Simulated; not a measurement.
## Relaxing LuTe (zincblende structure)

Level of theory: DFT, PBE, scalar-relativistic, no spin polarisation; plane waves to 420 eV with PAW datasets, 10×10×10 k-mesh, Gaussian smearing of 0.05 eV. The datasets are the program's generated set soft_2.

This is a trial structure; measured cells of the compound in the Crystallography Open Database are in space group Fm-3m (rock salt).

Starting cell:

```
Lu Te
1.0
     0.00000    3.28990    3.28990
     3.28990    0.00000    3.28990
     3.28990    3.28990    0.00000
Lu Te
1 1
Direct
  0.00000 0.00000 0.00000
  0.25000 0.25000 0.25000
```

The first steps of the search for zero pressure:

```
run  level    k-mesh        kind  V (Å³/atom)  P (GPa)  gap on the mesh (eV)
  1    PBE  10×10×10  fixed cell        35.61      3.3                 metal
  2    PBE  10×10×10  fixed cell        36.38      2.1                 metal
```

**Question.** At which volume does PBE reach zero pressure?

**Answer.** 38.02 Å³/atom, about 6.8 % over the start.

The steps that followed:

```
run  level    k-mesh        kind  V (Å³/atom)  P (GPa)  E − E(final) (meV/atom)  gap on the mesh (eV)
  3    PBE  10×10×10  fixed cell        38.02      0.0                      0.0                 metal
```

Cell and atoms are those of this level's equilibrium.

The final structure (symmetry read at 0.01 Å). The structure is cubic, space group F-43m (No. 216). Conventional cell: a = 6.725 Å, b = 6.725 Å, c = 6.725 Å, α = 90.00°, β = 90.00°, γ = 90.00°. Lu (site symmetry -43m) is surrounded by 4 Te at 2.91 Å. Te (site symmetry -43m) has 4 Lu at 2.91 Å as nearest neighbours. (Shells end 15 % past the nearest neighbour.)

```
atom  site  symmetry       x       y       z
  Lu    4a      -43m  0.0000  0.0000  0.0000
  Te    4d      -43m  0.2500  0.2500  0.7500
```

At the final geometry the gap, band path included, is zero (metallic). The equation of state gives B0 = 41 GPa. Against the elements' standard states, run alike and uncorrected, the formation energy is -0.68 eV/atom. The runs in the table took roughly 0.6 core-minutes.

**Reading the result.**

With 41 valence electrons in the calculation's cell and no magnetic order, the bands, two electrons each, can't all be full or empty: band theory demands a metal. (Only strong correlation, outside this picture, could make a Mott insulator of it.) A formal count (Lu³⁺, Te²⁻) leaves 1 electron a formula unit beyond the anions' closed shells. It goes into the bands above the anion p states, which fits the metal found.

Scalar-relativistic only: spin–orbit splittings of the heavy atoms' levels are missing. Spin polarisation wasn't tried.

Hardware for the timed run behind this: 2 threads of Arm Neoverse V2. The host was shared, and the program was a development build.
